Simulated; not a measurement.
All numbers below come from DFT PBE, scalar-relativistic, plane waves, PAW. Settings: cutoff 420 eV, Γ-centred meshes spaced at most about 0.3 Å⁻¹, and about 0.25 Å⁻¹ or finer for metals (2π included), Gaussian smearing. No spin polarisation.

Each guess is relaxed in cell and atoms at zero pressure, on a coarse mesh first where it starts far from rest and then on a converged one. The steps can't lower the symmetry of the start, but it can rise. Energies are static (0 K, no zero-point motion).

Two unrelaxed guesses for SnBr₄Cl:

A.

```
CELL_PARAMETERS angstrom
3.95918 0.00000 0.00000
0.00000 3.95918 0.00000
0.00000 0.00000 11.54811
ATOMIC_POSITIONS crystal
Sn 0.50000 0.50000 0.64672
Br 0.50000 0.50000 0.24333
Br 0.00000 0.00000 0.74408
Br 0.50000 0.50000 0.91825
Br 0.00000 0.00000 0.07552
Cl 0.00000 0.00000 0.37210
```

B.

```
CELL_PARAMETERS angstrom
5.02012 0.00000 0.00000
0.00000 5.02012 0.00000
0.00000 0.00000 7.24643
ATOMIC_POSITIONS crystal
Sn 0.50000 0.50000 0.00000
Br 0.50000 0.00000 0.26574
Br 0.50000 0.00000 0.73426
Br 0.00000 0.50000 0.73426
Br 0.00000 0.50000 0.26574
Cl 0.00000 0.00000 0.50000
```

Question: Which guess leads to the lower structure, and by how much?

Answer: A ends lower, by 188 meV/atom. A: P4mm at 30.2 Å³/atom → P4mm at 42.2 Å³/atom; B: P4/mmm at 30.4 Å³/atom → P4/mmm at 32.7 Å³/atom. Counting Br or Sn atoms around Cl (for each partner element, those within 1.25 times its shortest distance or 1.15 times the sum of covalent radii, where it is the nearest in units of that sum or under 1.3; the shortest distance is added where it is long for a bond), the end of A has Cl 1 and the end of B has Cl 8 from 3.4 Å. End of A. Conventional cell: a = 4.512 Å, c = 12.435 Å. Sn has 1 Br at 2.51 Å and 4 Br at 3.20 Å; Br on its first site is surrounded by 4 Br at 3.22 Å; Cl has 1 Br at 2.18 Å and 1 Br at 3.06 Å; 3 more sites not described. End of B. Conventional cell: a = 4.797 Å, c = 8.520 Å. Sn has 8 Br at 2.99 Å; around Br lie 2 Sn at 2.99 Å, 5 Br at 3.39–3.58 Å and 2 Cl at 3.44 Å; Cl has 8 Br at 3.44 Å (long contacts).

Ends held by symmetry can be saddle points. Weakly bound directions are ill-defined at this level, which has no dispersion term (P4mm, P4/mmm), and this can change margins and order among such cells. In P4mm, P4/mmm an odd number of electrons in the primitive cell allows no gap without spin; a larger cell or a magnetic state could open one.
